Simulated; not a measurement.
Theory: DFT PBE, scalar-relativistic, plane waves, PAW. Cutoff 420 eV, Γ-centred meshes of about 0.25 Å⁻¹ or finer for metals and 0.3 Å⁻¹ for insulators (2π included), Gaussian smearing. Collinear spin where magnetic atoms keep a moment.

These are static total energies at zero pressure.

Two forms of Sr₃RuO were relaxed alike.

A. (no moments)

```xyz
10
Lattice="3.7055 0.0000 0.0000 0.0000 3.7055 0.0000 0.0000 0.0000 18.6796" Properties=species:S:1:pos:R:3 pbc="T T T"
Sr    0.0000    1.8528   14.5900
Sr    1.8528    0.0000   17.4148
Sr    1.8528    0.0000    4.0897
Sr    0.0000    1.8528    1.2649
Sr    1.8528    0.0000    7.4702
Sr    0.0000    1.8528   11.2094
Ru    0.0000    1.8528    5.6899
Ru    1.8528    0.0000   12.9897
O     0.0000    1.8528   17.4409
O     1.8528    0.0000    1.2387
```

B. (ferromagnetic moments up to 0.4 μB)

```xyz
10
Lattice="-3.5089 3.5089 5.0254 3.5089 -3.5089 5.0254 3.5089 3.5089 -5.0254" Properties=species:S:1:pos:R:3 pbc="T T T"
Sr    0.0000    0.0000    7.5380
Sr    0.0000    0.0000    2.5127
Sr    1.3301    4.8391    0.0000
Sr    2.1788   -1.3301    5.0254
Sr    2.1788    1.3301    0.0000
Sr    1.3301    2.1788    5.0254
Ru    3.5089    0.0000    2.5127
Ru    0.0000    3.5089    2.5127
O     0.0000    0.0000    0.0000
O     0.0000    0.0000    5.0254
```

Question: Which would you expect to be lower, and how large is the difference?

Answer: A is lower, by 41 meV/atom. A has space group P4/nmm (No. 129), 25.6 Å³/atom and no gap on its mesh; B has space group I4/mcm (No. 140), 24.8 Å³/atom and no gap. Their magnetic states differ too. The lower one is the more open, so pressure narrows the difference. In A, Sr on its first site has 1 O at 2.85 Å, 4 Ru at 3.07 Å, 1 Sr at 3.38 Å and 8 Sr at 3.71–3.85 Å; around Ru lie 8 Sr at 3.07–3.17 Å and 4 Ru at 3.71 Å; O has 5 Sr at 2.50–2.62 Å and 1 Sr at 2.85 Å; 2 more sites not described. In B, Sr on a site of symmetry 422 is surrounded by 2 O at 2.51 Å, 4 Ru at 3.51 Å and 8 Sr at 3.58 Å; around Ru lie 4 Sr at 3.14 Å and 4 Sr at 3.51 Å; O has 6 Sr at 2.51–2.55 Å; 1 more site not described. Both come from trial cells of a structure search.

Another magnetic order may lie lower. Trial moments fell under 0.15 μB along the way in P4/nmm; another start might hold them. With atoms moved at random, A came back. B had no clear such test and can be a saddle point.

Wall times, where recorded: PBE cell relaxation (3 runs, 10 atoms), 2.9 to 5 min each on one thread; PBE phonon run, 23 min on 3 threads. They ran on AMD EPYC 7R43 (Zen 3). Launch command of the longest: `dft run input.yaml --threads 3 --pin off --max-ram 7680MiB --backend cpu --events-out ev --progress --plain --runs-dir out`. The times give a sense of scale, and aren't a controlled comparison. The hosts were shared, so the times are rough. The program was a development build.
